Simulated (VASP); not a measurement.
# A slab model of CdF2 (111), 2 units, part 2 of 3

Aim: model CdF2 (111), 2 units by a slab and find how far its highest filled level lies below the vacuum.

VASP 6.6.1; PBE; plane waves and PAW (F, Cd).

So far. Step 2 (Relaxing the slab): The run ended after 6 ionic steps, 0.061 eV below its first step, once the forces on the free atoms met EDIFFG = -0.03.

## Step 3: Potential and states of the slab

A static run writes the electrostatic potential without exchange and correlation (LVHAR), which is flat in the vacuum and gives the level to count from. The dipole correction cancels the field that unlike faces would set up across the vacuum.

The input, INCAR:

```
SYSTEM = CdF2
PREC = Normal
ENCUT = 400
EDIFF = 1E-06
NELM = 120
ISMEAR = 0
SIGMA = 0.05
LREAL = .FALSE.
ALGO = Fast
GGA = PE
NBANDS = 42
LORBIT = 11
LWAVE = .FALSE.
LCHARG = .TRUE.
LASPH = .TRUE.
IDIPOL = 3
LDIPOL = .TRUE.
DIPOL = 0.5 0.5 0.5
LVHAR = .TRUE.
LVACPOTAV = .TRUE.
LELF = .TRUE.
NEDOS = 1500
```

The input, POSCAR:

```
CdF2
1.0
    3.8113055500      0.0000000000      0.0000000000
   -1.9056527800      3.3006874300      0.0000000000
    0.0000000000      0.0000000000     22.6678769264
F Cd
4 2
Direct
    0.6666666700      0.3333333300      0.3908063089
    0.0000000000      0.0000000000      0.4645373040
    0.3333333300      0.6666666700      0.5354626960
    0.6666666700      0.3333333300      0.6091936911
    0.3333333300      0.6666666700      0.4280468533
    0.0000000000      0.0000000000      0.5719531467
```

The input, KPOINTS:

```
Automatic mesh
0
Gamma
12 12 1
0 0 0
```

The input, KPOINTS_OPT:

```
Line mode
14
Line-mode
Reciprocal
  0.00000000   0.00000000   0.00000000 GAMMA
  0.50000000   0.00000000   0.00000000 M

  0.50000000   0.00000000   0.00000000 M
  0.33333333   0.33333333   0.00000000 K

  0.33333333   0.33333333   0.00000000 K
  0.00000000   0.00000000   0.00000000 GAMMA
```

The projector-augmented-wave data sets are F and Cd (PBE family, release 64).

Run with:

```sh
mpirun -np 2 vasp_std
```

Log:

```text
[banner, memory and clock lines left out]
running    2 mpi-ranks, on    1 nodes
 distrk:  each k-point on    2 cores,    1 groups
 distr:  one band on    1 cores,    2 groups

 POSCAR found type information on POSCAR F Cd
 POSCAR found :  2 types and       6 ions
 LDA part: xc-table for (Slater+PW92), standard interpolation
 POSCAR, INCAR and KPOINTS ok, starting setup
 FFT: planning ... GRIDC
 FFT: planning ... GRID_SOFT
 FFT: planning ... GRID
 WAVECAR not read
 entering main loop
       N       E                     dE             d eps       ncg     rms          rms(c)
DAV:   1     0.393210483506E+03    0.39321E+03   -0.21317E+04  1708   0.841E+02
DAV:   2     0.915892836256E+01   -0.38405E+03   -0.36710E+03  1970   0.267E+02
DAV:   3    -0.249695073385E+02   -0.34128E+02   -0.33900E+02  1868   0.822E+01
DAV:   4    -0.252889061117E+02   -0.31940E+00   -0.31926E+00  1756   0.893E+00
DAV:   5    -0.252908190644E+02   -0.19130E-02   -0.19128E-02  1814   0.650E-01    0.132E+01
RMM:   6    -0.216196443521E+02    0.36712E+01   -0.10306E+01  1864   0.129E+01    0.101E+01
RMM:   7    -0.215372508056E+02    0.82394E-01   -0.43293E-01  1993   0.311E+00    0.572E+00
RMM:   8    -0.214630539799E+02    0.74197E-01   -0.14443E-01  1837   0.232E+00    0.189E+00
RMM:   9    -0.214603791601E+02    0.26748E-02   -0.22404E-02  1881   0.974E-01    0.243E-01
RMM:  10    -0.214617438863E+02   -0.13647E-02   -0.84220E-03  1933   0.372E-01    0.209E-01
RMM:  11    -0.214617170973E+02    0.26789E-04   -0.99663E-04  1932   0.164E-01    0.408E-02
RMM:  12    -0.214617373025E+02   -0.20205E-04   -0.16591E-04  1974   0.701E-02    0.663E-03
RMM:  13    -0.214617565169E+02   -0.19214E-04   -0.18510E-05  1948   0.197E-02    0.482E-03
RMM:  14    -0.214617805969E+02   -0.24080E-04   -0.52005E-06  1749   0.776E-03    0.481E-03
RMM:  15    -0.214617859093E+02   -0.53124E-05   -0.12465E-06  1646   0.403E-03    0.159E-03
RMM:  16    -0.214617992690E+02   -0.13360E-04   -0.95103E-07  1657   0.329E-03    0.214E-03
RMM:  17    -0.214618005919E+02   -0.13229E-05   -0.29643E-07  1535   0.190E-03    0.146E-03
RMM:  18    -0.214618022269E+02   -0.16351E-05   -0.74487E-08  1362   0.114E-03    0.142E-03
RMM:  19    -0.214618023851E+02   -0.15818E-06   -0.79274E-09  1048   0.682E-04
|                                                                             |
|           W    W    AA    RRRRR   N    N  II  N    N   GGGG   !!!           |
|           W    W   A  A   R    R  NN   N  II  NN   N  G    G  !!!           |
|           W    W  A    A  R    R  N N  N  II  N N  N  G       !!!           |
|           W WW W  AAAAAA  RRRRR   N  N N  II  N  N N  G  GGG   !            |
|           WW  WW  A    A  R   R   N   NN  II  N   NN  G    G                |
|           W    W  A    A  R    R  N    N  II  N    N   GGGG   !!!           |
|                                                                             |
|     Did not find any points to average over, which means that no vacuum     |
|     field-free region was found. Please increase the size of  your cell     |
|     in the dimension of the dipole correction to obtain accurate            |
|     workfunction values.                                                    |
|                                                                             |

   1 F= -.21461802E+02 E0= -.21461802E+02  d E =-.380997E-11
 Start KPOINTS_OPT (optional k-point list driver)
k-point batch [1-19\42]
       N       E                     dE             ncg
DAV:   1    -0.411975954707E+04   -0.20190E+05     1676
DAV:   2    -0.110894967392E+05   -0.69697E+04     2018
DAV:   3    -0.117310679135E+05   -0.64157E+03     1828
DAV:   4    -0.117372254013E+05   -0.61575E+01     1700
DAV:   5    -0.117372760110E+05   -0.50610E-01     1876
DAV:   6    -0.117372766488E+05   -0.63772E-03     1752
DAV:   7    -0.117372766599E+05   -0.11190E-04     1652
DAV:   8    -0.117372766602E+05   -0.27589E-06     1150
[...]
k-point batch [39-42\42]
       N       E                     dE             ncg
DAV:   1     0.176885434033E+05   -0.98347E+03      352
DAV:   2     0.161709424273E+05   -0.15176E+04      400
DAV:   3     0.160264991062E+05   -0.14444E+03      356
DAV:   4     0.160252456083E+05   -0.12535E+01      352
DAV:   5     0.160252376856E+05   -0.79227E-02      370
DAV:   6     0.160252376131E+05   -0.72475E-04      352
DAV:   7     0.160252376124E+05   -0.78822E-06      322
```

It took 3 min on 2 MPI ranks of AMD EPYC 7R43, shared host; peak memory 0.44 GiB; 6 min of CPU time.

From OUTCAR (step 3):

```text
 Found     19 irreducible k-points:

   k-points           NKPTS =     19   k-points in BZ     NKDIM =     19   number of bands    NBANDS=     42

   NELECT =      52.0000    total number of electrons

 E-fermi :  -6.2622

 k-point     1 :       0.0000    0.0000    0.0000
  band No.  band energies     occupation
    ...
     22      -6.8970      2.00000
     23      -6.7311      2.00000
     24      -6.7308      2.00000
     25      -6.7163      2.00000
     26      -6.7160      2.00000
     27      -3.2261      0.00000
     28      -1.9131      0.00000
     29       1.0652      0.00000
     30       1.6970      0.00000
     31       1.8255      0.00000
    ...

 k-point     2 :       0.0833    0.0000    0.0000
  band No.  band energies     occupation
    ...
     22      -6.8859      2.00000
     23      -6.7748      2.00000
     24      -6.7320      2.00000
     25      -6.7256      2.00000
     26      -6.7002      2.00000
     27      -3.0223      0.00000
     28      -1.7868      0.00000
     29       1.1593      0.00000
     30       1.7802      0.00000
     31       1.9215      0.00000
    ...

  Total       -7.1187257     -7.1187257     -4.8361646      0.0000000     -0.0000000     -0.0000000
  in kB      -39.9966694    -39.9966694    -27.1720651      0.0000001     -0.0000000     -0.0000000
  external PRESSURE =     -35.7218013 kB  Pullay stress =       0.0000000 kB

 POSITION                                       TOTAL-FORCE (eV/Angst)
 -----------------------------------------------------------------------------------
      1.90565      1.10023      8.85875        -0.000000      0.000000      0.010490
      0.00000      0.00000     10.53007         0.000000      0.000000     -0.023463
     -0.00000      2.20046     12.13780        -0.000000      0.000000      0.023463
      1.90565      1.10023     13.80913         0.000000      0.000000     -0.010490
     -0.00000      2.20046      9.70291         0.000000     -0.000000     -0.006610
      0.00000      0.00000     12.96496        -0.000000      0.000000      0.006610
 -----------------------------------------------------------------------------------
    total drift:                               -0.000016      0.000006     -0.000417

  FREE ENERGIE OF THE ION-ELECTRON SYSTEM (eV)
  ---------------------------------------------------
  free  energy   TOTEN  =       -21.4618023851 eV

  energy  without entropy=      -21.4618023851  energy(sigma->0) =      -21.46180239

 vacuum level on the upper side and lower side of the slab         1.903         1.903

 total charge
# of ion       s       p       d       tot
------------------------------------------
    1        1.772   4.327   0.000   6.099
    2        1.775   4.349   0.000   6.123
    3        1.775   4.349   0.000   6.123
    4        1.772   4.327   0.000   6.099
    5        0.227   0.169   9.664  10.061
    6        0.227   0.169   9.664  10.061
--------------------------------------------------
tot          7.548  17.689  19.329  44.566

[... 8 parts as in an earlier step ...]

[... 6 further parts left out ...]
```

Numbers from this step:

- electronic cycles: 19
- Fermi energy: -6.262 eV
- least gap on mesh and path: 3.254 eV
- least direct gap on mesh and path: 3.490 eV
- vacuum levels: 1.924, 1.924 eV
- ionisation potentials of the upper and lower face: 8.405, 8.405 eV
- electron affinities of the upper and lower face: 5.150, 5.150 eV

The electronic bands at the labelled points (eV, zero at the valence-band top; v1 is the highest filled band, c1 the lowest empty one):

```tsv
point	v4	v3	v2	v1	c1	c2	c3	c4
Γ	-0.25	-0.25	-0.24	-0.24	3.25	4.57	7.55	8.18
0.54 of the way	-0.34	-0.29	-0.20	-0.10	4.92	5.71	8.47	8.98
M	-0.36	-0.23	-0.14	0.00	6.64	6.83	9.15	9.27
0.54 of the way	-0.35	-0.27	-0.13	-0.07	6.81	6.97	9.63	9.68
K	-0.27	-0.21	-0.21	-0.09	7.05	7.05	10.36	10.37
0.46 of the way	-0.40	-0.27	-0.26	-0.07	5.33	6.02	8.78	9.21
Γ	-0.25	-0.25	-0.24	-0.24	3.25	4.57	7.55	8.18
```

Of the projections kept (F, Cd), the largest for each band there; the rest of the weight can lie on other orbitals:

```tsv
point	v4	v3	v2	v1	c1	c2	c3	c4
Γ	F 0.76	F 0.76	F 0.76	F 0.76	Cd 0.72	Cd 0.63	F 0.57	Cd 0.57
M	F 0.99	F 0.95	F 0.82	F 0.86	Cd 0.61	Cd 0.65	Cd 0.74	F 0.58
K	F 0.94	F 0.91	F 0.91	F 0.94	Cd 0.63	Cd 0.63	F 0.60	Cd 0.58
Γ	F 0.76	F 0.76	F 0.76	F 0.76	Cd 0.72	Cd 0.63	F 0.57	Cd 0.57
```

The density of states has structure finer than the step of the table below, so its rows give means over 1 eV, whole bins alone (the curve runs from -12.0 to 11.2 eV). Peaks (eV: height): total -5.1: 23.7, -4.5: 44.0, -1.6: 11.7, -0.3: 24.0; F p -2.9: 3.81, -1.6: 7.65, -0.9: 7.04, -0.3: 17.6; Cd s -2.9: 0.764, 5.8: 0.810, 6.5: 1.37, 6.8: 2.29; Cd p 9.2: 0.619, 9.6: 0.642, 9.9: 0.514, 11.0: 0.598; Cd d -5.1: 18.7, -4.5: 41.1.

Means over bins of 0.080 eV. Table of density of states by energy, zero at the valence-band top; means over each step; values in states/eV/cell:

```tsv
energy (eV)	total	F p	Cd s	Cd p	Cd d
-6	0.00343	4.7e-4	0	0	0.00256
-5	16.8	1.06	0.0171	0.0131	14.4
-4	3.25	0.0501	0.00139	6.6e-4	3.04
-3	2.73	1.46	0.270	0.0118	0.230
-2	6.23	3.92	0.116	0.170	0.449
-1	6.24	4.35	0.0325	0.113	0.402
0	8.82	6.52	0.00216	0.0100	0.826
1	0	0	0	0	0
2	0	0	0	0	0
3	0.0750	0.00553	0.0266	1.8e-4	3.1e-4
4	0.312	0.0423	0.105	0.00266	0.00147
5	0.842	0.150	0.268	0.0173	0.00336
6	1.34	0.296	0.474	0.0255	0.00716
7	1.44	0.356	0.595	0.0171	0.00877
8	0.824	0.0586	0.0187	0.0449	0.00270
9	2.81	0.157	0.0970	0.226	0.00875
10	4.23	0.269	0.162	0.375	0.0162
```

The planar average of the electrostatic potential oscillates, so the rows of the table below give means over windows of 1 Å about each position, cut where the curve ends. Its maxima inside the range that stand out by 2 % of the span (Å: eV): 9.6: 0.900, 11.3: 6.53, 13.1: 0.899. Its minima: 9.0: -1.33, 10.3: -1.44, 12.3: -1.44, 13.7: -1.33.

Zero at the Fermi level. The planar average of the electrostatic potential by height; means over each step:

```tsv
height (Å)	planar average of the electrostatic potential (eV)
0	8.19
1	8.19
2	8.19
3	8.19
4	8.19
5	8.19
6	8.18
7	8.15
8	6.95
9	0.0237
10	-0.0576
11	3.76
12	1.23
13	0.342
14	1.84
15	7.84
16	8.17
17	8.18
18	8.19
19	8.19
20	8.19
21	8.19
22	8.19
```

Density of states in the PAW spheres, an atom over height of the layer and energy from the Fermi level.

Ten even steps from '0' (0.0 states/eV) to '9' (9.9 states/eV), each cell a mean:
```
000000
000000
302203
200002
100001
101101
101101
000000
000000
000000
000000
000000
000000
090090
070070
040040
000000
000000
000000
000000
000000
000000
```
Columns: height of the layer (Å) from 8.9 to 13.8 (not evenly spaced); rows upwards: energy from the Fermi level (eV) from -7.9 to 0.5.

Valence density in the ca plane at fractional y = 0.000, with atoms of F and Cd within 0.2 Å of it. It is the smooth field of the valence electrons, not physical close to the nuclei.

Values in units of 1e0 e/Å³, 6 rows by 16 columns, each cell a mean:
```
0.0 0.0 0.0 0.0 0.0 0.0 0.0 0.0 0.4 4.4 0.4 3.2 2.5 0.1 0.0 0.0
0.0 0.0 0.0 0.0 0.0 0.0 0.0 0.0 0.1 0.3 0.1 0.4 0.3 0.0 0.0 0.0
0.0 0.0 0.0 0.0 0.0 0.0 0.0 0.1 0.2 0.1 0.1 0.1 0.1 0.1 0.0 0.0
0.0 0.0 0.0 0.0 0.0 0.0 0.0 0.1 0.2 0.1 0.1 0.1 0.1 0.0 0.0 0.0
0.0 0.0 0.0 0.0 0.0 0.0 0.0 0.0 0.2 0.7 0.1 0.8 0.6 0.0 0.0 0.0
0.0 0.0 0.0 0.0 0.0 0.0 0.0 0.0 0.5 6.9 0.6 4.4 3.5 0.1 0.0 0.0
```
Columns run along c (16.0 Å, from fractional 0.06 to 0.76 of the cell), rows up along a (3.8 Å). Atoms in or near the plane, at fractional coordinates: F at (0.46, 0.00), Cd at (0.57, 0.00).

ELF in the ca plane at fractional y = 0.000, with atoms of F and Cd within 0.2 Å of it. It is the smooth field of the valence electrons, not physical close to the nuclei.

Values in units of 1e-1, 6 rows by 16 columns, each cell a mean:
```
0.0 0.0 0.0 0.0 0.0 0.0 0.8 0.8 4.0 7.6 2.8 1.2 1.6 0.6 0.1 0.0
0.0 0.0 0.0 0.0 0.0 0.0 1.0 0.6 0.9 3.0 0.7 1.3 1.1 1.2 0.1 0.0
0.0 0.0 0.0 0.0 0.0 0.0 1.3 1.5 0.9 0.6 1.5 1.1 1.7 1.7 0.2 0.0
0.0 0.0 0.0 0.0 0.0 0.0 1.6 1.3 0.8 0.6 1.0 0.9 1.3 1.3 0.6 0.0
0.0 0.0 0.0 0.0 0.0 0.0 0.3 0.4 1.6 5.0 1.2 1.6 1.4 0.4 0.4 0.0
0.0 0.0 0.0 0.0 0.0 0.0 0.0 1.1 4.8 7.4 3.2 0.9 1.5 0.8 0.0 0.0
```
Columns run along c (16.0 Å, from fractional 0.06 to 0.76 of the cell), rows up along a (3.8 Å). Atoms in or near the plane, at fractional coordinates: F at (0.46, 0.00), Cd at (0.57, 0.00).

Electrostatic potential energy in the ca plane at fractional y = 0.000, with atoms of F and Cd within 0.2 Å of it. With pseudopotentials it is smooth inside the atoms' cores, unlike the true potential.

Values in eV, 6 rows by 16 columns, each cell a mean:
```
  2   2   2   2   2   2   2   1  -1 -13  -4 -15 -14  -2   1   2
  2   2   2   2   2   2   2   0  -2  -1   0  -7  -6   0   2   2
  2   2   2   2   2   2   2   0  -6  -3   1   0   0   2   2   2
  2   2   2   2   2   2   2   0  -5  -2   1  -1  -1   1   2   2
  2   2   2   2   2   2   2   1  -1  -3  -1 -10  -9   0   2   2
  2   2   2   2   2   2   2   1  -2 -16  -5 -15 -15  -2   1   2
```
Columns run along c (16.0 Å, from fractional 0.06 to 0.76 of the cell; values clipped at the 3rd and 97th percentile), rows up along a (3.8 Å). Atoms in or near the plane, at fractional coordinates: F at (0.46, 0.00), Cd at (0.57, 0.00).

The map of layer states is cut here 0.5 eV above the Fermi level, so it leaves out the states above that.

The vacuum level lies 8.40 eV above the highest filled level at the upper face; both faces agree, as the slab has next to no dipole.

The program found no field-free point at its default tolerance, and its printed vacuum level lies off the flat part of the planar average, by -0.02 eV at the upper face; the levels here are read from the flat part.

[end of part 2 of 3]

[Lines on the potential files, build, host, timing and source positions are cut from VASP's logs without a mark.]

[Logs are printed without paths, hosts, clocks, repeated set-up lines and the standing remarks that a program may print on its own settings, such as how far it seeks lower states.]

[Hosts, paths, dates, database ids (printed as entryN), source tags and the programs' standing remarks are cut or masked in the printed files.]

[In band tables of VASP the shares of atoms and orbitals are scaled to a sum of 1 inside the atoms' spheres.]

[Runs that stopped without an error message from VASP are left out.]
